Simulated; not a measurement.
NbW:

```
Nb W
1.0
     2.80065    0.00000    0.00000
    -1.40033    2.42543    0.00000
     0.00000    0.00000    3.99328
Nb W
1 1
Cartesian
  0.0000 1.6170 0.0000
  1.4003 0.8085 1.9966
```

The cell was built by a generator and needn't be a form met in nature.

| Quantity | Value |
| --- | --- |
| Program | unnamed code |
| Task | single point |
| Functional | PBE |
| Potentials or basis | all-electron LAPW, scalar-relativistic |
| Cutoff | 301 eV (chosen from the basis error) |
| Basis error allowed | 0.001 eV/atom |
| k mesh | 11 × 11 × 7 |
| Occupations | fermi-dirac, width 0.05 eV |
| Spin | no spin polarisation |

On this cell: pressure 86.5 GPa; largest force under 0.003 eV/Å; band gap on the k mesh none (metal or under the smearing width).

The same run follows on a disturbed copy (atoms moved at random, drawn with an rms of 0.05 Å):

```
Nb W
1.0
     2.80065    0.00000    0.00000
    -1.40033    2.42543    0.00000
     0.00000    0.00000    3.99328
Nb W
1 1
Direct
  0.32643 0.66695 0.99536
  0.66642 0.34477 0.50058
```

Q: What does the disturbed cell give?

A: The energy (extrapolated to zero smearing) moves by +2.3 meV/atom; pressure 86.6 GPa; largest force 0.490 eV/Å; band gap on the k mesh none (metal or under the smearing width).

Forces on the atoms (eV/Å):
```
Nb   0.001 -0.021  0.489
W   -0.001  0.021 -0.489
```

Stress tensor (GPa, compression positive):
```
84.00  0.18  0.00
 0.18 80.52 -0.04
 0.00 -0.04 95.27
```

Caveats: the pressure on the cell as given is tens of GPa (some runs); the cell as given lies far from equilibrium (some runs).

Time and hardware: of two timed runs behind this (PBE single point; inputs of 2 atoms), the shorter took 2 min of wall time and the longer 12 min, on one thread of Intel Xeon at 2.5 GHz (Skylake/Cascade Lake). Launch command: `dft run input.yaml --threads 1 --pin off --max-ram 3072MiB --backend cpu --events-out ev --progress --plain --runs-dir out`. The hosts were shared, and the program was a development build.
